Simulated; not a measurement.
Level of theory: DFT PBE, scalar-relativistic, plane waves, PAW. All cells share a 420 eV cutoff and Γ-centred k meshes spaced at most about 0.3 Å⁻¹ (about 0.25 or finer for metals, 2π included). Spin is collinear in cells that carry moments; the others ran without spin or lost their moments.

All energies are static (0 K, no zero-point motion).

Question: Order these relaxed structures of BaZr₂ by energy, lowest first, with the energy over the lowest of them.
A. (parallel moments up to 0.8 μB) Space group F-43m (No. 216), cubic, a = 7.423 Å. Ba has 4 Zr at 3.21 Å and 6 Zr at 3.71 Å; Zr on its first site is surrounded by 4 Zr at 3.21 Å and 6 Ba at 3.71 Å; Zr on its second site has 4 Zr at 3.21 Å and 4 Ba at 3.21 Å.
B. (no moments) Space group I4_1/amd (No. 141), tetragonal, a = 5.882 Å, c = 10.388 Å. Ba has 4 Zr at 3.18 Å, 2 Zr at 3.80 Å and 4 Ba at 3.92 Å; Zr is surrounded by 3 Zr at 2.78–2.95 Å, 2 Ba at 3.18 Å and 1 Ba at 3.80 Å.
C. (no moments) Space group P6/mmm (No. 191), hexagonal, a = 5.530 Å, c = 3.273 Å. Around Ba lie 2 Ba at 3.27 Å and 12 Zr at 3.59 Å; around Zr lie 5 Zr at 3.19–3.27 Å and 6 Ba at 3.59 Å.

Answer: C (0 meV/atom), B (227 meV/atom), A (543 meV/atom). Counting all near atoms (those within 1.25 times the shortest distance at each site; a plus sign parts nearer from farther groups; a slash parts the counts of unlike sites): C has Ba 14, Zr 11; B has Ba 4+6, Zr 5; A has Ba 4+6, Zr 8/4+6. All come from invented guesses. The lowest form computed isn't among them: it has Ba and Zr ordered on hcp sites, space group P6_3/mmc (No. 194), 29.4 Å³/atom and lies 216 meV/atom below the best shown. Even the lowest of the cells shown lies +0.65 eV/atom against the elements.

The magnetic state reached may not be the lowest. Cells relaxed within their symmetry can be saddle points. Some structure types and database cells were kept out of the candidates from the start, so a known form may be missing.
